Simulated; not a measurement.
# YP (rocksalt type): Wannier functions and tight-binding models, part 3 of 3

Where do the localised orbitals of YP (rocksalt type) sit, how far are they spread, and how do the settings change that? Plan: PBE, anion s p, 6×6×6; PBE, anion s p, 4×4×4; PBE, anion s p, 8×8×8; PBE, anion p, 6×6×6; PBE, metal d and anion p, 6×6×6; PBE, metal d and anion p, disentangled, 6×6×6; PBE, metal d, 6×6×6; r2SCAN, anion s p, 6×6×6; r2SCAN, metal d and anion p, 6×6×6; r2SCAN, metal d, 6×6×6 (level, trial orbitals, Wannier mesh).

Plane waves, PAW. The steps go on from the part before.

**8. PBE, metal d, 6×6×6**

Input file input.yaml:

```yaml
crystal:
  lattice:
    - [0.0, 2.8419402559, 2.8419402559]
    - [2.8419402559, 0.0, 2.8419402559]
    - [2.8419402559, 2.8419402559, 0.0]
  atoms:
    - { symbol: "Y", position: [0.0, 0.0, 0.0] }
    - { symbol: P, position: [0.5, 0.5, 0.5] }
kpoints:
  mp_grid: { grid: [6, 6, 6] }
  band_path:
    path:
      - [[0.0, 0.0, 0.0], [0.5, 1.075752107538e-34, 0.5], [0.625, 0.25, 0.625]]
      - [[0.375, 0.375, 0.75], [0.0, 0.0, 0.0], [0.5, 0.5, 0.5], [0.5, 0.25, 0.75], [0.5, 1.075752107538e-34, 0.5]]
    npoints: 10
hamiltonian:
  xc: pbe
scf:
  occupations: { method: fermi_dirac, width: 0.02 }
  n_extra_bands: 6
output:
  forces: false
  stress: false
  eigenvalues: true
  wannier:
    kmesh: [6, 6, 6]
    projections: [{ species: "Y", l: d, shell: 4 }]
    minimise: true
    write_hr: true
    conv_tol: 1.0e-08
    max_iter: 3000
  write_density: true
  write_potential: true
  elf: true
  volumetric_format: npy
```

On the command line:

```console
> dft run input.yaml --threads 4 --pin off --max-ram 3686MiB --backend cpu --events-out ev --progress --plain --runs-dir out
```

Output:

```text
Warning: RAYON_NUM_THREADS=4 ignored (pool sized by the plan → 4); use --threads N
scf.n_extra_bands = 6 over 8 filled bands (N_el = 16.0): the run solves 14 bands
Engine: dft, aarch64-unknown-linux-gnu
Pseudopotentials: kind: paw
Pseudopotential: Y, paw, valence charge 11, recommended cutoff 420 eV (normal), Y.paw
Pseudopotential: P, paw, valence charge 5, recommended cutoff 420 eV (normal), P.paw
Functional definition: PBE
  parameter kappa = 0.804
  parameter beta = 0.06672455060314922
  exchange = pbe_x(kappa = kappa, mu = beta*pi^2/3)
  correlation = pbe_c(beta = beta)
Crystal: 2 atoms, lattice volume = 45.907 Å³
Basis set: ecut = 420 eV, 893 PW (Γ)
Bands: 14, of which v1, the nominal top of the filled ones, is band 8 counted from 1 (7 counted from 0)
Symmetry: 48 space group operations
Space group: Fm-3m (ITA 225), of the structure as read, at distance tolerance 3.6e-5 Å
k-points: 16 of 216
Non-local potential: Y, projectors of the file, l = 0: 3, l = 1: 2, l = 2: 2, l = 3: 1
Non-local potential: P, projectors of the file, l = 0: 2, l = 1: 2, l = 2: 2
PAW form: soft (Blöchl's): semilocal exchange-correlation on the pseudo side does not see the compensation charge
PAW one-centre angular grid: Y, 590 points (default); XC on 64 Gauss nodes
PAW one-centre angular grid: P, 110 points (default); XC on 64 Gauss nodes
Initial density: superposition of atomic densities (neutral atoms: chi_scale 0, normalization atom), corrected by the library's trained network
Initial wavefunctions: pseudopotential atomic-orbital guess
Functional: x = pbe(κ = 0.804, μ = 0.2195149727645171), c = pbe(β = 0.06672455060314922)
SCF iter   1: F=—  HF=-4607.681819 eV  |F-HF|=—  |Δ(HF+E_count)|=         —  Δρ=9.46e-4  dr2=6.97e-4  ethr=1.77e-3  ⟨swp⟩=6.8  Hψ=1370  notcnv=0
preconditioner: auto → none  [insulator: Δε(μ)=0.293 eV  Ē_g=8.355 eV  σ=0.020 eV  W_gap=1.00  n_scr=14 (ndim 8)  ℏωp=15.5 eV  f_vac=0.000  D(μ)=0.01/eV (n_scr^D=0)  ε∞_Penn≈4.4]
SCF iter   2: F=—  HF=-4607.680880 eV  |F-HF|=—  |Δ(HF+E_count)|=   9.39e-4  Δρ=2.99e-4  dr2=1.50e-5  ethr=4.35e-6  ⟨swp⟩=2.4  Hψ=540  notcnv=0  defer=13
SCF iter   3: F=—  HF=-4607.680896 eV  |F-HF|=—  |Δ(HF+E_count)|=   1.64e-5  Δρ=1.51e-4  dr2=3.47e-6  ethr=9.40e-8  ⟨swp⟩=2.4  Hψ=285  notcnv=0  defer=13
iter 4 did not close the SCF: its close was put off for the readings that it lacked (scf_convergence_deferred on its scf_iter line)
SCF iter   4: F=-4607.680903 eV  HF=-4607.680903 eV  |F-HF|=4.64e-9  |Δ(HF+E_count)|=   6.55e-6  Δρ=8.30e-6  dr2=2.48e-8  ethr=2.17e-8  ⟨swp⟩=2.9  Hψ=330  notcnv=0  defer=13
iter 5 did not close the SCF: its close was put off for the readings that it lacked (scf_convergence_deferred on its scf_iter line)
SCF iter   5: F=-4607.680903 eV  HF=-4607.680903 eV  |F-HF|=8.12e-10  |Δ(HF+E_count)|=   1.36e-8  Δρ=1.90e-6  dr2=2.26e-9  ethr=1.55e-10  ⟨swp⟩=2.2  Hψ=278  notcnv=0  defer=13
SCF iter   6: F=-4607.680903 eV  HF=-4607.680903 eV  |F-HF|=4.91e-11  |Δ(HF+E_count)|=  5.18e-11  Δρ=3.05e-7  dr2=8.00e-11  ethr=1.41e-11  ⟨swp⟩=5.0  Hψ=886  notcnv=0
SCF 1 converged in 6 iterations: F = -4607.680903 eV  dr2 = 8.00e-11
NSCF: frozen V_eff on 62 k-points
NSCF: frozen V_eff on 19 k-points
the Wannier pass solved 19 of the 216 points of its mesh, and has the states at the others by symmetry: states obtained by the crystal's operations at points that were solved too leave a residual of 2.24e-13 eV (read by the count's bands and the next), within 4.17e-6 eV
NSCF: frozen V_eff on 19 k-points
the Wannier pass solved 19 of the 216 points of its mesh, and has the states at the others by symmetry: states obtained by the crystal's operations at points that were solved too leave a residual of 2.65e-13 eV (read by the count's bands and the next), within 4.17e-6 eV
NSCF: frozen V_eff on 19 k-points
the Wannier pass solved 19 of the 216 points of its mesh, and has the states at the others by symmetry: states obtained by the crystal's operations at points that were solved too leave a residual of 4.01e-13 eV (read by the count's bands and the next), within 4.17e-6 eV
SCF converged after 6 iterations
Free energy (F): -4607.680903 eV
Harris-Foulkes:  -4607.680903 eV  (|F-HF|=4.91e-11)
Internal energy: -4607.680882 eV  (E = F + TS)
E sigma→0 (E₀):  -4607.680892 eV
Entropy (-TS):   -0.000021 eV (-0.010 meV/atom)
Fermi energy:    9.150214 eV
--- Per-component energies (eV) ---
  E_band       = -98.332095
  E_kinetic    = 375.781969
  E_local      = -637.367290  (includes V_loc(G=0)·N_el)
  E_nonlocal   = 83.522091
  E_hartree    = 201.006186
  E_xc         = -236.210895
  E_vxc        = -261.648140  (∫ρ·V_xc dr)
  E_paw        = -3394.649575  (= ΣΔE_a)
  E_vpaw       = -60.633140  (= ΣTr[D̂ρ^β])
  E_aug_tail   = 0.000006  (compensation charges beyond the density's cutoff)
  E_ewald      = -999.763373
  E_smearing   = -0.000021  (= −TS)
  E_closure    = 0.000000  (closes the sum)
  Σ components = -4607.680903   (vs F -4607.680903, Δ=0.00e0)
--- Band table (eV; the first three rows and the last of 16) ---
  k-point 0: bands = ["-32.7698", "-12.6967", "-12.6967", "-12.6967", "-0.9972", "9.7222", "9.7222", "9.7222", "10.8462", "10.8462", "10.8462", "11.5417", "11.5417", "13.7298"]
  k-point 1: bands = ["-32.7657", "-12.7617", "-12.7029", "-12.7029", "-0.6707", "8.0278", "8.6793", "8.6793", "11.3426", "11.3426", "11.3629", "13.0388", "13.0388", "15.0779"]
  k-point 2: bands = ["-32.7574", "-12.8875", "-12.7150", "-12.7150", "0.1052", "6.0314", "7.6900", "7.6900", "12.0470", "12.4962", "12.4962", "15.4385", "15.4385", "15.5894"]
  k-point 15: bands = ["-32.7480", "-12.8706", "-12.8091", "-12.7854", "0.2389", "6.8524", "7.4116", "7.4358", "10.9715", "13.2581", "13.3932", "14.2954", "14.4248", "16.7739"]
Wannier search: line search 1 of at most 3000: gauge-dependent spread (as the search counts it) 0.5863170 Å², largest recent change 7.8e-2 Å² and fall left 1.0e-4 Å² against conv_tol 1.0e-8 Å², 0 stops escaped
```

Wall time 1.6 s (4 threads of Arm Neoverse V2, shared host); peak memory 0.33 GiB.

wannier.win, as written (k points left out):

```
! dft wannier90 interface
! projections by site (counted from 0) and shell: 0 4D
! states of the run's bands (counted from 1): combinations of 6-14
! their least projectability: 0.2729
num_bands = 5
num_wann  = 5
num_iter  = 2000
conv_tol = 1e-8
conv_window = 5
guiding_centres = true
write_hr = true

begin unit_cell_cart
Ang
  0.0  2.8419402559  2.8419402559
  2.8419402559  0.0  2.8419402559
  2.8419402559  2.8419402559  0.0
end unit_cell_cart

begin atoms_frac
Y  0.0  0.0  0.0
P  0.5  0.5  0.5
end atoms_frac

mp_grid = 6 6 6
```

wannier.win names the bands that the functions span: combinations of 6-14 (counted from 1; 8 are filled by count, though the bands overlap). Combinations are drawn from entangled bands, so such a model needn't follow any one band.

The head of wannier.spreads.toml:

```toml
omega_i_ang2 = 20.5565189923629
omega_d_ang2 = 0.000000000000000000000000011363271749811605
omega_od_ang2 = 0.5861993503353883
omega_total_ang2 = 21.142718342698288
least_projectability = 0.27289215940768236
b_vectors_match_mmn = true
n_iter = 8
converged = true
rejected_fitted_steps = 0
```

The functions (centres in Å, on-site energies from the highest level of the last filled band):

```tsv
n	x	y	z	spread (Å²)	on-site (eV)	nearest atoms	distance (Å)
1	0.000	0.000	0.000	5.017	0.718	Y1	0.00
2	0.000	0.000	0.000	3.702	1.531	Y1	0.00
3	0.000	0.000	0.000	3.702	1.531	Y1	0.00
4	0.000	0.000	0.000	5.020	0.717	Y1	0.00
5	0.000	0.000	0.000	3.702	1.530	Y1	0.00
```

The largest hoppings ⟨m, 0|H|n, R⟩, one of each Hermitian pair (signs follow the phases of the functions):

```tsv
m	n	R	distance (Å)	t (eV)
1	1	1 1 -1	5.68	0.946
4	4	1 -1 -1	5.68	0.736
4	4	1 -1 1	5.68	0.736
5	5	1 -1 0	4.02	-0.562
5	5	0 0 1	4.02	-0.562
2	2	1 0 -1	4.02	-0.562
3	3	1 0 0	4.02	-0.562
2	2	0 1 0	4.02	-0.562
```

Interpolated bands at the corners of the path, eV from the highest level of the last filled band:

```tsv
point	e1	e2	e3	e4	e5
Γ	1.12	1.12	1.12	1.82	1.82
X	-0.80	2.91	4.56	4.56	5.59
U	-0.95	1.15	2.38	2.48	4.03
K	-0.95	1.15	2.39	2.48	4.03
Γ	1.12	1.12	1.12	1.82	1.82
L	-3.98	-2.38	-2.38	3.76	3.76
W	-0.06	0.35	0.35	4.50	4.95
X	-0.80	2.91	4.56	4.56	5.59
```

Along the path each interpolated band stays within 2.57, 2.33, 2.35, 1.42, 0.49 eV of the nearest computed level, from the lowest band up.

Misses of an eV or more mean that the model does not follow those bands.

The least projectability is 0.27: some state is hardly reached by the trial orbitals.

**9. r2SCAN, anion s p, 6×6×6**

input.yaml, as its differences from that of step 8:

```diff
@@ -16,3 +16,3 @@
 hamiltonian:
-  xc: pbe
+  xc: r2scan
 scf:
@@ -26,3 +26,3 @@
     kmesh: [6, 6, 6]
-    projections: [{ species: "Y", l: d, shell: 4 }]
+    projections: [{ species: P, l: s, shell: 3 }, { species: P, l: p, shell: 3 }]
     minimise: true
```

On the command line:

```console
> dft run input.yaml --threads 4 --pin off --max-ram 3686MiB --backend cpu --events-out ev --progress --plain --runs-dir out
```

Output, shortened:

```text
Warning: RAYON_NUM_THREADS=4 ignored (pool sized by the plan → 4); use --threads N
scf.n_extra_bands = 6 over 8 filled bands (N_el = 16.0): the run solves 14 bands
[...]
[... 1 set-up line as earlier in the session ...]
Pseudopotential: Y, paw, valence charge 11, recommended cutoff 500 eV (meta_gga), Y.paw
Pseudopotential: P, paw, valence charge 5, recommended cutoff 500 eV (meta_gga), P.paw
Functional definition: r2SCAN
[...]
Crystal: 2 atoms, lattice volume = 45.907 Å³
Basis set: ecut = 500 eV, 1211 PW (Γ), exchange–correlation on 120×120×120 points (64 copies of the dense FFT grid, shifted against one another)
[...]
--- Band table (eV; the first three rows and the last of 16) ---
  k-point 0: bands = ["-34.3160", "-13.5724", "-13.5724", "-13.5724", "-1.5219", "9.6296", "9.6296", "9.6296", "11.0792", "11.0792", "11.0792", "11.7281", "11.7281", "14.4656"]
[...]
Wannier search: line search 1 of at most 3000: gauge-dependent spread (as the search counts it) 2.9599083 Å², largest recent change 1.2e-1 Å² and fall left 1.4e-4 Å² against conv_tol 1.0e-8 Å², 0 stops escaped
WARN: <dir> 108 periodic images of 108 elements of H(R) lie 4.88e-4 to 1.95e-3 Å beyond their element's nearest image, near the 9.77e-4 Å window within which an element is shared among its images; whether they share it moves the interpolated H(k) by 1.0e-2 eV (Frobenius norm, root mean [...]
```

Wall time 1.6 s (4 threads of Arm Neoverse V2, shared host); peak memory 0.38 GiB.

wannier.win names the bands that the functions span: 5-8 (counted from 1; 8 are filled by count, though the bands overlap).

The head of wannier.spreads.toml:

```toml
omega_i_ang2 = 8.294572218304467
omega_d_ang2 = 0.0017666003048363113
omega_od_ang2 = 1.6794305705624375
omega_total_ang2 = 9.97576938917174
least_projectability = 0.7989913391285467
b_vectors_match_mmn = true
n_iter = 86
converged = true
rejected_fitted_steps = 0
```

The functions (centres in Å, on-site energies from the highest level of the last filled band):

```tsv
n	x	y	z	spread (Å²)	on-site (eV)	nearest atoms	distance (Å)
1	2.490	2.345	2.842	2.494	-4.356	P2	0.61
2	3.194	2.842	3.339	2.494	-4.356	P2	0.61
3	3.195	2.842	2.346	2.494	-4.356	P2	0.61
4	2.489	3.338	2.842	2.494	-4.356	P2	0.61
```

Along the path each interpolated band stays within 0.02, 0.10, 0.11, 0.07 eV of the nearest computed level, from the lowest band up.

**10. r2SCAN, metal d and anion p, 6×6×6**

input.yaml, as its differences from that of step 9:

```diff
@@ -26,3 +26,3 @@
     kmesh: [6, 6, 6]
-    projections: [{ species: P, l: s, shell: 3 }, { species: P, l: p, shell: 3 }]
+    projections: [{ species: "Y", l: d, shell: 4 }, { species: P, l: p, shell: 3 }]
     minimise: true
```

On the command line:

```console
> dft run input.yaml --threads 4 --pin off --max-ram 3686MiB --backend cpu --events-out ev --progress --plain --runs-dir out
```

Output, shortened:

```text
Warning: RAYON_NUM_THREADS=4 ignored (pool sized by the plan → 4); use --threads N
scf.n_extra_bands = 6 over 8 filled bands (N_el = 16.0): the run solves 14 bands
[...]
[... 4 set-up lines as earlier in the session ...]
[...]
Crystal: 2 atoms, lattice volume = 45.907 Å³
[...]
E sigma→0 (E₀):  -4622.653172 eV
Entropy (-TS):   -0.000001 eV (-0.001 meV/atom)
Fermi energy:    9.288953 eV
[...]
--- Band table (eV; the first three rows and the last of 16) ---
  k-point 0: bands = ["-34.3160", "-13.5724", "-13.5724", "-13.5724", "-1.5219", "9.6296", "9.6296", "9.6296", "11.0792", "11.0792", "11.0792", "11.7281", "11.7281", "14.4656"]
[...]
Wannier search: line search 1 of at most 3000: gauge-dependent spread (as the search counts it) 1.9937508 Å², largest recent change 4.8e-1 Å² and fall left 1.3e-3 Å² against conv_tol 1.0e-8 Å², 0 stops escaped
```

Run time: 2.2 s. Hardware: 4 threads of Arm Neoverse V2, shared host; peak memory 0.44 GiB.

wannier.win names the bands that the functions span: combinations of 6-16 (counted from 1; 8 are filled by count, though the bands overlap). Combinations are drawn from entangled bands, so such a model needn't follow any one band.

The head of wannier.spreads.toml:

```toml
omega_i_ang2 = 22.524254155130507
omega_d_ang2 = 0.000000000000000000000000937787630605403
omega_od_ang2 = 1.961215961038948
omega_total_ang2 = 24.485470116169456
least_projectability = 0.2685846852196558
b_vectors_match_mmn = true
n_iter = 30
converged = true
rejected_fitted_steps = 0
```

The functions (centres in Å, on-site energies from the highest level of the last filled band):

```tsv
n	x	y	z	spread (Å²)	on-site (eV)	nearest atoms	distance (Å)
1	0.000	0.000	0.000	4.008	4.082	Y1	0.00
2	0.000	0.000	0.000	2.853	2.817	Y1	0.00
3	0.000	0.000	0.000	2.853	2.817	Y1	0.00
4	0.000	0.000	0.000	4.009	4.084	Y1	0.00
5	0.000	0.000	0.000	2.853	2.817	Y1	0.00
6	2.842	2.842	2.842	2.637	-1.004	P2	0.00
7	2.842	2.842	2.842	2.636	-1.006	P2	0.00
8	2.842	2.842	2.842	2.637	-1.004	P2	0.00
```

Along the path each interpolated band stays within 0.06, 0.06, 0.08, 0.25, 0.14, 0.30, 1.02, 1.29 eV of the nearest computed level, from the lowest band up.

Misses of an eV or more mean that the model does not follow those bands.

The least projectability is 0.27: some state is hardly reached by the trial orbitals.

**11. r2SCAN, metal d, 6×6×6**

input.yaml, as its differences from that of step 10:

```diff
@@ -26,3 +26,3 @@
     kmesh: [6, 6, 6]
-    projections: [{ species: "Y", l: d, shell: 4 }, { species: P, l: p, shell: 3 }]
+    projections: [{ species: "Y", l: d, shell: 4 }]
     minimise: true
```

On the command line:

```console
> dft run input.yaml --threads 4 --pin off --max-ram 3686MiB --backend cpu --events-out ev --progress --plain --runs-dir out
```

Output, shortened:

```text
Warning: RAYON_NUM_THREADS=4 ignored (pool sized by the plan → 4); use --threads N
scf.n_extra_bands = 6 over 8 filled bands (N_el = 16.0): the run solves 14 bands
[...]
[... 4 set-up lines as earlier in the session ...]
[...]
Crystal: 2 atoms, lattice volume = 45.907 Å³
[...]
E sigma→0 (E₀):  -4622.653172 eV
Entropy (-TS):   -0.000001 eV (-0.001 meV/atom)
Fermi energy:    9.288953 eV
[...]
--- Band table (eV; the first three rows and the last of 16) ---
  k-point 0: bands = ["-34.3160", "-13.5724", "-13.5724", "-13.5724", "-1.5219", "9.6296", "9.6296", "9.6296", "11.0792", "11.0792", "11.0792", "11.7281", "11.7281", "14.4656"]
[...]
Wannier search: line search 1 of at most 3000: gauge-dependent spread (as the search counts it) 0.5460681 Å², largest recent change 8.8e-2 Å² and fall left 1.1e-4 Å² against conv_tol 1.0e-8 Å², 0 stops escaped
```

It took 2.5 s on 4 threads of Arm Neoverse V2, shared host; peak memory 0.47 GiB.

wannier.win names the bands that the functions span: combinations of 6-14 (counted from 1; 8 are filled by count, though the bands overlap). Combinations are drawn from entangled bands, so such a model needn't follow any one band.

The head of wannier.spreads.toml:

```toml
omega_i_ang2 = 20.49792321651913
omega_d_ang2 = 0.00000000000000000000000002685218931024204
omega_od_ang2 = 0.5459411436848272
omega_total_ang2 = 21.04386436020396
least_projectability = 0.2685846852093212
b_vectors_match_mmn = true
n_iter = 8
converged = true
rejected_fitted_steps = 0
```

The functions (centres in Å, on-site energies from the highest level of the last filled band):

```tsv
n	x	y	z	spread (Å²)	on-site (eV)	nearest atoms	distance (Å)
1	0.000	0.000	0.000	5.042	0.920	Y1	0.00
2	0.000	0.000	0.000	3.652	1.942	Y1	0.00
3	0.000	0.000	0.000	3.652	1.942	Y1	0.00
4	0.000	0.000	0.000	5.045	0.919	Y1	0.00
5	0.000	0.000	0.000	3.652	1.941	Y1	0.00
```

Along the path each interpolated band stays within 2.65, 2.42, 2.63, 1.37, 0.59 eV of the nearest computed level, from the lowest band up.

Misses of an eV or more mean that the model does not follow those bands.

The least projectability is 0.27: some state is hardly reached by the trial orbitals.

**12. Comparison**

```tsv
run	functions	total spread (Å²)	invariant part (Å²)	mean spread (Å²)	largest miss of a band (eV)	time
PBE, anion s p, 6×6×6	4	10.440	8.715	2.610	0.16	0.98 s
PBE, anion s p, 4×4×4	4	9.004	7.458	2.251	0.28	0.78 s
PBE, anion s p, 8×8×8	4	11.224	9.416	2.806	0.10	1.5 s
PBE, anion p, 6×6×6	3	10.271	9.869	3.424	0.16	0.91 s
PBE, metal d and anion p, 6×6×6	8	24.635	22.675	3.079	1.20	1.5 s
PBE, metal d and anion p, disentangled, 6×6×6	8	21.060	19.573	2.632	0.77	1.9 s
PBE, metal d, 6×6×6	5	21.143	20.557	4.229	2.57	1.6 s
r2SCAN, anion s p, 6×6×6	4	9.976	8.295	2.494	0.11	1.6 s
r2SCAN, metal d and anion p, 6×6×6	8	24.485	22.524	3.061	1.29	2.2 s
r2SCAN, metal d, 6×6×6	5	21.044	20.498	4.209	2.65	2.5 s
```

**13. Outcome**

This closing draws on all 3 parts.

```
                                                   quantity                         value
                        total spread, PBE, anion s p, 6×6×6     10.44 Å² over 4 functions
                        total spread, PBE, anion s p, 4×4×4      9.00 Å² over 4 functions
                        total spread, PBE, anion s p, 8×8×8     11.22 Å² over 4 functions
                          total spread, PBE, anion p, 6×6×6     10.27 Å² over 3 functions
              total spread, PBE, metal d and anion p, 6×6×6     24.63 Å² over 8 functions
total spread, PBE, metal d and anion p, disentangled, 6×6×6     21.06 Å² over 8 functions
                          total spread, PBE, metal d, 6×6×6     21.14 Å² over 5 functions
                     total spread, r2SCAN, anion s p, 6×6×6      9.98 Å² over 4 functions
           total spread, r2SCAN, metal d and anion p, 6×6×6     24.49 Å² over 8 functions
                       total spread, r2SCAN, metal d, 6×6×6     21.04 Å² over 5 functions
                                   centres of the first set  0.61 Å from the nearest atom
```

With PBE, anion s p, 6×6×6 the 4 functions move off the atoms, with a mean spread of 2.61 Å²; 83 % of the total is gauge invariant. The total spread goes from 9.00 Å² on 4×4×4 to 11.22 Å² on 8×8×8: finite differences in k understate it on coarse meshes, while the largest miss of a band goes from 0.28 to 0.10 eV. On one set and mesh the functional gives 10.44 (PBE), 9.98 (r2SCAN) Å². The disentangled models miss some band by up to 0.8 eV, which may lie outside their frozen windows.
